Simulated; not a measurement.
Computed with an electronic-structure code, DFT PBE, scalar-relativistic, plane waves, PAW. Settings: cutoff 420 eV, Γ-centred meshes spaced at most about 0.3 Å⁻¹, and about 0.25 Å⁻¹ or finer for metals (2π included), Gaussian smearing. No spin polarisation in the final relaxations.

These are static total energies at zero pressure. All come from trial cells, and lower structures may exist.

Question: These unrelaxed guesses for SiCl are each relaxed within their symmetry. Order them by the energy at which they end, lowest first.
A.

```
CELL_PARAMETERS angstrom
3.15423 0.00000 0.00000
0.00000 3.15423 0.00000
0.00000 0.00000 3.78287
ATOMIC_POSITIONS crystal
Si 0.00000 0.00000 0.00000
Cl 0.50000 0.50000 0.50000
```

B.

```
CELL_PARAMETERS angstrom
3.40220 0.00000 0.00000
0.00000 3.40220 0.00000
0.00000 0.00000 3.40220
ATOMIC_POSITIONS crystal
Si 0.00000 0.00000 0.00000
Cl 0.50000 0.50000 0.50000
```

C.

```
CELL_PARAMETERS angstrom
3.47215 0.00000 0.00000
-1.73607 3.00697 0.00000
0.00000 0.00000 6.81157
ATOMIC_POSITIONS crystal
Si 0.00000 0.00000 0.00000
Si 0.00000 0.00000 0.50000
Cl 0.33333 0.66667 0.25000
Cl 0.66667 0.33333 0.75000
```

D.

```
CELL_PARAMETERS angstrom
0.00000 2.87292 2.87292
2.87292 0.00000 2.87292
2.87292 2.87292 0.00000
ATOMIC_POSITIONS crystal
Si 0.50000 0.50000 0.50000
Cl 0.00000 0.00000 0.00000
```

Answer: C (ends in P6_3/mmc, 0 meV/atom), A (ends in P4/mmm, 173 meV/atom), B (ends in Pm-3m, caesium chloride type, 221 meV/atom), D (ends in Fm-3m, rock salt type, 288 meV/atom). Even the lowest end lies +0.31 eV/atom against the elements.

In P4/mmm, Pm-3m, Fm-3m an odd number of electrons in the primitive cell allows no gap without spin; a larger cell or a magnetic state could open one. A magnetic state wasn't ruled out in cells without spin, among them P4/mmm, Pm-3m, Fm-3m. Cells relaxed within their symmetry can be saddle points. Some structure types and database cells were kept out of the candidates from the start, so a known form may be missing.

Run times: 4 of the runs behind this (PBE cell relaxation; inputs of 2 to 4 atoms) needed 11 to 60 s of wall time each, on one thread of Arm Neoverse V2. Launch command: `dft run input.yaml --threads 1 --pin off --max-ram 2560MiB --backend cpu --events-out ev --progress --plain --runs-dir out`. The hosts were shared, so the times are rough. The program was a development build.
